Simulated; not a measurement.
**Two states of CrFeF6**

```
Fe Cr F
1.0
     2.50180    4.28705   -0.03536
    -2.48249    4.27590    0.02381
    -0.06045   -2.86040    4.57257
Fe Cr F
1 1 6
Direct
  0.57535 0.48841 0.50399
  0.97830 0.00742 0.97476
  0.25337 0.65049 0.78870
  0.92754 0.26663 0.79379
  0.60492 0.97678 0.78108
  0.79618 0.38207 0.22571
  0.06008 0.78655 0.23984
  0.36829 0.04410 0.18974
```

Single point with PBE, with U_eff = 3.67 eV on Cr d, U_eff = 4.45 eV on Fe d (all-electron-ortho-atomic projectors). Cutoff 420 eV, PAW datasets, 5×5×4 (shifted by 0, 0.5, 0 steps) k mesh, fermi-dirac filling (width 0.0118 eV).

State A: Fe1 up, Cr2 down (collinear spin). State B: Fe1 up, Cr2 up (collinear spin).

Question: Compare the two self-consistent states.

Answer: State A is lower by 2.0 meV an atom at zero smearing.

```json
{"state": "A", "free energy (meV/atom)": "0.0", "largest moment in a small sphere (μB)": "3.38", "net moment (μB/cell)": "2.00", "gap on mesh (eV)": "1.11", "pressure (GPa)": "7.5", "largest force (eV/Å)": "4.58"}
{"state": "B", "free energy (meV/atom)": "2.0", "largest moment in a small sphere (μB)": "3.38", "net moment (μB/cell)": "6.00", "gap on mesh (eV)": "1.19", "pressure (GPa)": "7.7", "largest force (eV/Å)": "4.60"}
```

Origin: a cell with some sites substituted, so it need not be a known compound. Caveats: an odd or shifted mesh can miss the band edges, so this level's true gap may be smaller; atoms or cell far from equilibrium; gaps of Fe, Co and Ni magnets come out low on these datasets.

Of two timed runs behind this (inputs of 8 atoms), the shorter took 41 s of wall time and the longer 45 s, on one thread (processor not recorded). The program was a development build.
